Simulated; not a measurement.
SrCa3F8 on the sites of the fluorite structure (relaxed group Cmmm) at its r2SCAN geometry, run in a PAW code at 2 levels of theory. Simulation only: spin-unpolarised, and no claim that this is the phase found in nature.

The HSE06 input:
```yaml
crystal:
  lattice:
    - [3.9057764904, -5.5378923477, 0.0]
    - [3.9057764904, 5.5378923477, 0.0]
    - [0.0, 0.0, 3.9086872007]
  atoms:
    - { symbol: Ca, position: [0.0, 0.0, 0.0] }
    - { symbol: F, position: [0.3667817775, 0.6332182225, 0.5] }
    - { symbol: F, position: [0.1231715455, 0.8768284545, 0.5] }
    - { symbol: Ca, position: [0.5, 0.0, 0.5] }
    - { symbol: F, position: [0.8864979673, 0.6303366456, 0.0] }
    - { symbol: F, position: [0.6303366456, 0.8864979673, 0.0] }
    - { symbol: Ca, position: [0.0, 0.5, 0.5] }
    - { symbol: F, position: [0.3696633544, 0.1135020327, 0.0] }
    - { symbol: F, position: [0.1135020327, 0.3696633544, 0.0] }
    - { symbol: Sr, position: [0.5, 0.5, 0.0] }
    - { symbol: F, position: [0.8768284545, 0.1231715455, 0.5] }
    - { symbol: F, position: [0.6332182225, 0.3667817775, 0.5] }
kpoints:
  mp_grid: { grid: [2, 2, 4] }
  band_path:
    path:
      - [0.0, 0.0, 0.0]
      - [-0.5, 0.5, 0.0]
      - [-0.3743557194, 0.6256442806, 0.0]
      - [0.3743557194, 0.3743557194, 0.0]
      - [0.0, 0.0, 0.5]
      - [0.3743557194, 0.3743557194, 0.5]
      - [-0.3743557194, 0.6256442806, 0.5]
      - [-0.5, 0.5, 0.5]
      - [0.0, 0.5, 0.0]
    npoints: 1
hamiltonian:
  xc: hse06
scf:
  occupations: { method: fixed }
  n_extra_bands: 7
output:
  forces: true
  stress: true
  eigenvalues: true
```

Main results, then, where recorded, the levels near the gap in eV from the Fermi energy (columns number the bands from 0), one row a point of the path (Γ, Y, C₀, Σ₀, Z, A₀, E₀, T, S):
```
Crystal: 12 atoms, lattice volume = 169.088 Å³
Symmetry: 8 space group operations
Space group: Cmmm (ITA 65)
```
```
Basis set: ecut = 420 eV, 3339 PW (Γ)
k-points: 9 of 16
Exchange kernel: α = 0.2500, screened, ω = 0.2079 Å⁻¹, Wigner–Seitz truncation, v(0) = 1016.2243 eV·Å³, q-mesh 2×2×4
hybrid outer 1: dexx = +4.290e-2 eV, tail = 6.48e-5 eV
hybrid outer 2: dexx = +1.420e-6 eV, tail = 2.84e-8 eV, Δε = 2.37e-3 eV, ΔF = 4.67e-3 eV/Å
hybrid SCF converged: 2 outer / 12 inner (+2 warm-up)
Free energy (F): -15490.490546 eV
Fermi energy:    1.842821 eV
--- Forces (eV/Å), atoms counted from 1 ---
  atom   1  Ca      0.00000      0.00000      0.00000
  atom   2  F       0.00000    -0.03425      0.00000
  atom   3  F       0.00000    -0.00096      0.00000
  atom   4  Ca      0.00000      0.00000      0.00000
  atom   5  F     -0.02613      0.01712      0.00000
  atom   6  F     -0.02613    -0.01712      0.00000
  atom   7  Ca      0.00000      0.00000      0.00000
  atom   8  F       0.02613      0.01712      0.00000
  atom   9  F       0.02613    -0.01712      0.00000
  atom  10  Sr      0.00000      0.00000      0.00000
  atom  11  F       0.00000      0.00096      0.00000
  atom  12  F       0.00000      0.03425      0.00000
--- Stress (GPa, compression-positive) ---
        1.180274       0.000000       0.000000
        0.000000       1.168196       0.000000
        0.000000       0.000000       1.186907
  P = ⅓ Tr σ = 1.1785 GPa (11.785 kbar)
```
```tsv
band_44	band_45	band_46	band_47	band_48	band_49	band_50
-0.272	-0.251	-0.225	0.000	9.192	10.379	11.826
-0.229	-0.214	-0.209	-0.131	10.491	10.871	10.996
-0.308	-0.256	-0.249	-0.124	10.575	10.727	11.072
-0.308	-0.256	-0.249	-0.124	10.575	10.727	11.072
-0.257	-0.168	-0.097	-0.087	10.536	10.831	10.871
-0.318	-0.290	-0.096	-0.083	10.231	10.643	11.509
-0.318	-0.290	-0.096	-0.083	10.231	10.643	11.509
-0.348	-0.310	-0.004	-0.001	10.129	10.554	11.840
-0.438	-0.334	-0.326	-0.224	10.384	10.549	10.890
```

With HSE06 the gap is 9.19 eV and direct, at Γ.

PBE0. Against the first input these blocks differ (the band path and keys that only write files left aside):
```yaml
hamiltonian:
  xc: pbe0
```

```
Basis set: ecut = 420 eV, 3339 PW (Γ)
k-points: 9 of 16
Exchange kernel: α = 0.2500, full range, Wigner–Seitz truncation, v(0) = 6656.4265 eV·Å³, q-mesh 2×2×4
hybrid outer 1: dexx = +5.353e-2 eV, tail = 9.16e-5 eV
hybrid outer 2: dexx = +3.576e-6 eV, tail = 4.21e-8 eV, Δε = 3.24e-3 eV, ΔF = 4.87e-3 eV/Å
hybrid SCF converged: 2 outer / 13 inner (+2 warm-up)
Free energy (F): -15491.934797 eV
Fermi energy:    1.428076 eV
--- Forces (eV/Å), atoms counted from 1 ---
  atom   1  Ca      0.00000      0.00000      0.00000
  atom   2  F       0.00000    -0.03301      0.00000
  atom   3  F       0.00000    -0.00114      0.00000
  atom   4  Ca      0.00000      0.00000      0.00000
  atom   5  F     -0.02556      0.01647      0.00000
  atom   6  F     -0.02556    -0.01647      0.00000
  atom   7  Ca      0.00000      0.00000      0.00000
  atom   8  F       0.02556      0.01647      0.00000
  atom   9  F       0.02556    -0.01647      0.00000
  atom  10  Sr      0.00000      0.00000      0.00000
  atom  11  F       0.00000      0.00114      0.00000
  atom  12  F       0.00000      0.03301      0.00000
--- Stress (GPa, compression-positive) ---
        1.022573       0.000000       0.000000
        0.000000       1.010686       0.000000
        0.000000       0.000000       1.030160
  P = ⅓ Tr σ = 1.0211 GPa (10.211 kbar)
```
```tsv
band_44	band_45	band_46	band_47	band_48	band_49	band_50
-0.272	-0.251	-0.225	0.000	9.960	11.171	12.627
-0.230	-0.216	-0.210	-0.133	11.275	11.661	11.785
-0.310	-0.257	-0.251	-0.126	11.360	11.514	11.860
-0.310	-0.257	-0.251	-0.126	11.360	11.514	11.860
-0.261	-0.171	-0.097	-0.087	11.329	11.626	11.661
-0.322	-0.294	-0.097	-0.084	11.024	11.438	12.301
-0.322	-0.294	-0.097	-0.084	11.024	11.438	12.301
-0.353	-0.314	-0.003	0.000	10.921	11.348	12.644
-0.441	-0.336	-0.329	-0.227	11.163	11.328	11.678
```

With PBE0 the gap is 9.96 eV and direct, at Γ. With the atoms held, the mean pressure is +1.0 GPa (compression positive). The stress of a hybrid is loosely converged here.

Totals of different functionals can't be compared.

Spin-orbit coupling is left out.

The meshes of the hybrids are coarse, so their gaps aren't converged to the digits shown.

Wall times with 12 atoms in the input: PBE band structure, 9.6 s; PBE relaxation, 11 s; r2SCAN relaxation, 12 s; PBE0 single point, 17 s; HSE06 single point, 25 s. They ran on one NVIDIA H100 GPU, with 2 threads of AMD EPYC 7R13 (Zen 3). The times give a sense of scale, and aren't a controlled comparison. The hosts were shared, and the program was a development build.
